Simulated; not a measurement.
Molecular dynamics on a 2×2×1 supercell (16 atoms) of ZnHgO2 (ordering on zincblende), relaxed with r2SCAN. Forces come from r2SCAN in a PAW code: a Nosé-Hoover thermostat at fixed volume, 300 K, steps of 3 fs. Spin polarisation is off, nuclei are classical, and the run is far too short for thermal averages. The structure comes from a prototype and may be hypothetical.

```yaml
crystal:
  lattice:
    - [6.6527794385, 0.0, 0.0]
    - [0.0, 6.6527794385, 0.0]
    - [0.0, 0.0, 5.1930706799]
  atoms:
    - { symbol: Zn, position: [0.0, 0.0, 0.0] }
    - { symbol: O, position: [0.0, 0.25, 0.2034319238] }
    - { symbol: Hg, position: [0.25, 0.25, 0.5] }
    - { symbol: O, position: [0.25, 0.0, 0.7965680762] }
    - { symbol: Zn, position: [0.0, 0.5, 0.0] }
    - { symbol: O, position: [0.0, 0.75, 0.2034319238] }
    - { symbol: Hg, position: [0.25, 0.75, 0.5] }
    - { symbol: O, position: [0.25, 0.5, 0.7965680762] }
    - { symbol: Zn, position: [0.5, 0.0, 0.0] }
    - { symbol: O, position: [0.5, 0.25, 0.2034319238] }
    - { symbol: Hg, position: [0.75, 0.25, 0.5] }
    - { symbol: O, position: [0.75, 0.0, 0.7965680762] }
    - { symbol: Zn, position: [0.5, 0.5, 0.0] }
    - { symbol: O, position: [0.5, 0.75, 0.2034319238] }
    - { symbol: Hg, position: [0.75, 0.75, 0.5] }
    - { symbol: O, position: [0.75, 0.5, 0.7965680762] }
kpoints:
  mp_grid: { grid: [2, 2, 4] }
hamiltonian:
  xc: r2scan
scf:
  occupations: { method: fermi_dirac, width: 0.026 }
md:
  ensemble: nvt_nose_hoover
  temperature: 300
  timestep: 3.0
  n_steps: 20
  initial_velocities: maxwell_boltzmann
  seed: 6023
```

Command: `dft run input.yaml --threads 4 --pin off --max-ram 3686MiB --backend cpu --events-out ev --progress --plain --runs-dir out`.

**Question.** It ran on 4 threads of Arm Neoverse V2 (shared host). About how long did it take, and what peak of host memory did it reach?

**Answer.** About 3.2 min, with a peak of 1.5 GiB.

```
step  t (fs)  T (K)  free energy F from step 0 (meV/atom)  kinetic energy (meV/atom)  largest force (eV/Å)
   0       0    300                                   0.0                       36.4                  0.01
   1       3    289                                   1.4                       35.0                  0.28
   2       6    258                                   5.2                       31.2                  0.53
   3       9    213                                  10.7                       25.8                  0.75
   4      12    164                                  16.7                       19.9                  0.92
   5      15    121                                  22.0                       14.7                  1.06
   6      18     92                                  25.6                       11.1                  1.14
   7      21     81                                  27.0                        9.8                  1.15
   8      24     88                                  26.2                       10.7                  1.13
   9      27    109                                  23.6                       13.3                  1.11
  10      30    138                                  20.2                       16.7                  1.08
  11      33    166                                  16.9                       20.1                  1.05
  12      36    187                                  14.6                       22.6                  1.02
  13      39    196                                  13.7                       23.7                  1.00
  14      42    192                                  14.4                       23.3                  0.98
  15      45    177                                  16.6                       21.4                  0.97
  16      48    154                                  19.7                       18.7                  0.99
  17      51    131                                  22.8                       15.8                  1.22
  18      54    113                                  25.2                       13.7                  1.39
  19      57    107                                  26.2                       12.9                  1.47
  20      60    115                                  25.4                       13.9                  1.43
```

The temperature starts at 300 K, is lowest at step 7 (81 K, 21 fs) and ends at 115 K. The thermostat hasn't had time to restore it. The atoms start on their lattice sites with kinetic energy alone, so much of it first passes into potential energy. By the last step the atoms have moved 0.10 Å in the root mean square, the drift of the whole cell taken out, 0.15 Å at most.

Positions (Å) and forces (eV/Å) at step 20:
```
Zn  -0.048   0.056  -0.076     0.054  -0.760  -0.106
O    0.007   1.568   1.086     0.012   0.536  -0.012
Hg   1.679   1.673   2.617     0.399   0.265  -0.087
O    1.606  -0.100   4.015     0.182   1.084   0.918
Zn   0.017   3.237   0.051    -0.027   0.516   0.031
O    0.079   5.026   0.976    -0.829  -0.370   0.094
Hg   1.610   4.944   2.601     0.031  -0.588  -0.496
O    1.653   3.354   4.205     0.347  -0.466  -0.445
Zn   3.276   0.072  -0.026    -0.315  -0.301   0.138
O    3.358   1.759   0.953    -0.198  -0.434   0.638
Hg   4.993   1.650   2.610    -0.325   0.237  -0.737
O    4.900   0.015   4.054     0.282  -0.315   0.657
Zn   3.407   3.451  -0.015    -0.414  -0.360  -0.189
O    3.251   5.019   1.047     0.633   0.708   0.196
Hg   5.031   4.989   2.604     0.036  -0.201  -0.684
O    5.034   3.273   4.119     0.132   0.449   0.082
```
